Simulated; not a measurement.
Crystal: GdTe.

```
Gd Te
1.0
     0.00000    3.39582    3.39582
     3.39582    0.00000    3.39582
     3.39582    3.39582    0.00000
Gd Te
1 1
Cartesian
  0.0000 0.0000 0.0000
  1.6979 1.6979 1.6979
```

The cell comes from a database or a generator and needn't be the stable form of this composition.

Base run:

```yaml
Program: an electronic-structure code
Functional: PBE
Potentials_or_basis: built-in PAW
Cutoff: "420 eV (not typed: the program's choice for these potentials)"
k_mesh: 5 × 5 × 5
Occupations: gaussian, width 0.05 eV
Spin: collinear spin, random start
Starting_moments: "[4.45, 0.0] μB"
Hubbard_terms: Gd f U = 2 eV
```

Its results: band gap on the k mesh none (metal or under the smearing width); pressure 3.3 GPa.

**Question.** The run is repeated on the same cell with these changes: spin from collinear spin, random start to no spin polarisation; hubbard terms from Gd f U = 2 eV to Gd f U = 6 eV. What comes out?

**Answer.** Band gap on the k mesh 0.89 eV, indirect (least direct gap 0.94 eV); pressure 7.5 GPa.

Several settings changed at once, so the effect can't be laid on one alone.

Caveats: the magnetic or orbital state may not be the lowest; spin-orbit coupling is left out, which moves the levels of the heavy elements; a cell with one magnetic atom can't hold antiferromagnetic order, which such compounds often take (some runs); odd divisions of the mesh miss points on the zone boundary, where band edges often lie, so the gap on the mesh can be too wide (some runs).

A k mesh can miss the band edges.

Of two timed runs behind this (PBE+U single point; inputs of 2 atoms), the shorter took 7.1 s of wall time and the longer 7.4 s, on 2 threads of Arm Neoverse V1. Launch command: `dft run input.yaml --threads 2 --pin off --max-ram 5632MiB --backend cpu --events-out ev --progress --plain --runs-dir out`. The hosts were shared, so the times are rough. The program was a development build.
